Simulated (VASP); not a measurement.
A run of VASP 6.6.1:

File INCAR:

```
ALGO     = Fast           # electronic algorithm
EDIFF    = 1E-7           # SCF threshold, eV
ENCUT    = 520            # plane-wave cutoff, eV
GGA      = PE             # functional
ISIF     = 2              # what is computed and relaxed
ISMEAR   = -1             # smearing method
LASPH    = True           # aspherical terms in the spheres
LCHARG   = False          # write CHGCAR
LREAL    = Auto         
LWAVE    = False          # write WAVECAR
NBANDS   = 56             # bands
NELM     = 100            # most SCF steps
PREC     = Accurate       # precision mode
SIGMA    = 0.02           # smearing width, eV
```

File KPOINTS:

```
k-points
0
Gamma
  2 2 1
```

Contents of POSCAR:

```
B9PdN9
1.0
    7.5300000000      0.0000000000      0.0000000000
   -3.7650000000      6.5211710000      0.0000000000
    0.0000000000      0.0000000000     11.0000000000
B N Pd
9 9 1
Direct
   -0.0094789078     -0.0079323177      0.0896833636
   -0.0100981357      0.3252018694      0.0879170909
   -0.0094788057      0.6589552705      0.0896843636
    0.3234735756     -0.0080122113      0.0899914545
    0.3224998263      0.3245529062      0.0912691818
    0.3225001009      0.6584490730      0.0912680000
    0.6572157232     -0.0069815682      0.0916230000
    0.6572156021      0.3246991990      0.0916256364
    0.6583452823      0.6594238979      0.1008210909
    0.2124549062      0.1029687766      0.0893988182
    0.2115871329      0.4360443853      0.0871350909
    0.2124547915      0.7699879362      0.0893987273
    0.5456179801      0.1030598646      0.0905865455
    0.5450905007      0.4347515193      0.0936945455
    0.5450905448      0.7708408505      0.0936890909
    0.8791259979      0.1031250369      0.0892934545
    0.8791259274      0.4365025852      0.0892952727
    0.8811088787      0.7708052741      0.0910903636
    0.5555706940      0.6080412552      0.2907170000
```

Potentials or basis: VASP PAW PBE potentials, release 64 (B, N, Pd).

The run is started by

```bash
$ cat potpaw_PBE.64/B/POTCAR potpaw_PBE.64/N/POTCAR potpaw_PBE.64/Pd/POTCAR > POTCAR
$ mpirun -np 1 vasp_std > vasp.out
```

Hardware: 1 thread of Intel(R) Xeon(R) 6975P-C (Granite Rapids), with other jobs on the host.

Estimate the wall time of this run.

Wall time 2.5 min on 1 thread of Intel(R) Xeon(R) 6975P-C (Granite Rapids), with other jobs on the host, peak memory 0.59 GiB. Counts: scf iterations 25, k points 4.
